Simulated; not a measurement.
## Run, LuH$_{2}$

Input file of the program:

```yaml
crystal:
  lattice:
    - [0.0, 2.574864, 2.574864]
    - [2.574864, 0.0, 2.574864]
    - [2.574864, 2.574864, 0.0]
  atoms:
    - { symbol: Lu, position: [0.0, 0.0, 0.0] }
    - { symbol: H, position: [0.25, 0.25, 0.25] }
    - { symbol: H, position: [0.75, 0.75, 0.75] }
  symmetry: { tolerance: 0.0003 }
kpoints:
  mp_grid: { grid: [9, 9, 9], shift: [0, 0, 0] }
  band_path:
    path:
      - [0.0, 0.0, 0.0]
      - [0.5, 0.0, 0.5]
      - [0.625, 0.25, 0.625]
      - [0.375, 0.375, 0.75]
      - [0.0, 0.0, 0.0]
      - [0.5, 0.5, 0.5]
      - [0.5, 0.25, 0.75]
      - [0.5, 0.0, 0.5]
    npoints: 8
magnetization:
  spin_polarized: false
scf:
  occupations: { method: cold, width: 0.0498 }
  lower_state_search: "off"
  max_iter: 200
hamiltonian:
  pseudopotentials: { kind: paw }
  xc: pbe
basis:
  ecutwfc: 420
  fft_grid_basis: typed
output:
  forces: true
  stress: true
  eigenvalues: true
  bader: true
  populations: true
  elf: true
  write_potential: true
  volumetric_format: npy
  dos:
    e_range: [-12, 8]
    de: 0.05
    projected: { site_lists: { H: [H], Lu: [Lu] } }
checkpoint:
  read: saved_state
```

The run starts from an earlier solution of this cell. 

Parts of the output:

```
Lu: projections on atomic orbitals take those of the free atom [Kr 4d10] 4f14 5s2 5p6 5d1 6s2, of charge +0.00 (hamiltonian.pseudopotentials.projection_atoms); the dataset's partial waves leave at most 5.1e-5 of an orbital's norm unspanned inside its sphere
Pseudopotentials: kind: paw
Pseudopotential: Lu, paw, valence charge 25, recommended cutoff 420 eV (normal), Lu.paw
Pseudopotential: H, paw, valence charge 1, recommended cutoff 420 eV (normal), H.paw
Functional definition: PBE
  exchange = pbe_x(kappa = kappa, mu = beta*pi^2/3)
  correlation = pbe_c(beta = beta)
Crystal: 3 atoms, lattice volume = 34.142 Å³
Basis set: ecut = 420 eV, 645 PW (Γ), exchange–correlation on 50×50×50 points (8 copies of the dense FFT grid, shifted against one another)
Bands: 18, of which v1, the nominal top of the filled ones, is band 14 counted from 1 (13 counted from 0)
Symmetry: 48 space group operations
Space group: Fm-3m (ITA 225), of the structure as read, at distance tolerance 9.7e-4 Å
k-points: 35 of 729
Initial density: read from a saved state, or passed on in memory by an earlier SCF of this step, an earlier step, the calling program or the single point that the run made first
Functional: x = pbe(κ = 0.804, μ = 0.2195), c = pbe(β = 0.0667)
SCF iter   1: F=—  Δρ=1.05e-3  dr2=4.46e-4
SCF iter   2: F=—  S|Δr|=    0.00e0  Δρ=4.15e-4  dr2=3.58e-5
SCF iter   3: F=—  S|Δr|=    0.00e0  Δρ=2.30e-4  dr2=1.79e-5
SCF iter   4: F=—  S|Δr|=    0.00e0  Δρ=1.02e-4  dr2=3.41e-6
SCF iter   5: F=—  S|Δr|=    0.00e0  Δρ=2.58e-5  dr2=1.80e-7
SCF iter   6: F=-14766.0866 eV  S|Δr|=    0.00e0  Δρ=6.07e-6  dr2=8.08e-9
Free energy (F): -14766.0866 eV
Harris-Foulkes:  -14766.0866 eV  (|F-HF|=9.54e-9)
Internal energy: -14766.0864 eV  (E = F + TS)
E sigma→0 (E₀):  -14766.0865 eV
Entropy (-TS):   -0.0002 eV (-0.058 meV/atom)
Fermi energy:    12.3762 eV
--- Per-component energies (eV) ---
  E_band       = -35.6446
  E_kinetic    = 445.7430
  E_local      = -6958.3583  (includes V_loc(G=0)·N_el)
  E_nonlocal   = 577.5234
  E_hartree    = 2914.4199
  E_xc         = -236.9688
  E_vxc        = -282.6319  (∫ρ·V_xc dr)
  E_paw        = -7374.1542  (= ΣΔE_a)
  E_vpaw       = 353.2506  (= ΣTr[D̂ρ^β])
  E_aug_tail   = -0.0024  (compensation charges beyond the density's cutoff)
  E_ewald      = -4134.2889
  E_smearing   = -0.0002  (= −TS)
--- Stress (GPa, compression-positive) ---
       -6.0300       0.0000       0.0000
        0.0000      -6.0300       0.0000
        0.0000       0.0000      -6.0300
  P = ⅓ Tr σ = -6.0300 GPa (-60.300 kbar)
--- Löwdin populations: 3 sites ---
  site symbol       q [e]
     0     Lu     24.6192
     1      H      1.1749
     2      H      1.1749
  spilling = 0.0011 (of n_electrons = 27.0000)
--- Bader charges: 3 sites ---
  site symbol  charge [e]  shift [e]
     0     Lu      1.6223     0.0001
     1      H     -0.8111     0.0000
     2      H     -0.8111     0.0000
```

Absolute energies hang on the potentials; compare differences alone.

Origin: a known structure type with other elements, at an estimated volume, so it need not be a known compound.

The run behind this (3 atoms in its input) needed 29 s of wall time on one thread (processor not recorded). The program was a development build.
